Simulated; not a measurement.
HfS2 (1T monolayer) was relaxed with 5 functionals, cell and atoms free, the symmetry of the start kept (meshes: PBE 6×6×1, r2SCAN 12×12×1, PBEsol 12×12×1, LDA 12×12×1, HSE06 6×6×1). Note: simulated data, non-magnetic, for a generated structure that need not be the stable one.

The PBEsol result:
```xyz
3
Lattice="3.5973 0.0000 0.0000 -1.7987 3.1154 0.0000 0.0000 0.0000 30.4303" Properties=species:S:1:pos:R:3 pbc="T T F"
Hf    0.0000    0.0000    9.0000
S     0.0000    2.0769   10.4456
S     1.7987    1.0385    7.5544
```
The sheet repeats along a and b alone.

The sheet's in-plane cell has a = 3.597 Å, b = 3.597 Å (γ = 120.0°), and its outermost atoms lie 2.89 Å apart along the normal. Hf is surrounded by 6 S at 2.53 Å; S is surrounded by 3 Hf at 2.53 Å.

(1) What lattice does HSE06 give?

(2) How does the cell change with PBE?

(3) Held at the r2SCAN cell, what mean stress do LDA and PBE find, and does its sign point to their own minimum?

## Answers

(1) a = 3.652 Å; the area differs by +3.1 % from PBEsol's. Hf has 6 S at 2.55 Å; S has 3 Hf at 2.55 Å.

(2) a = 3.656 Å; the area differs by +3.3 % from PBEsol's. Hf is surrounded by 6 S at 2.56 Å; S is surrounded by 3 Hf at 2.56 Å.

(3) Yes. LDA -3.09 N/m, and its relaxed area is -4.6 % from r2SCAN's; PBE +0.51 N/m, and its relaxed area is +0.4 % from r2SCAN's. Compression counts positive, so a positive stress asks for a larger cell.
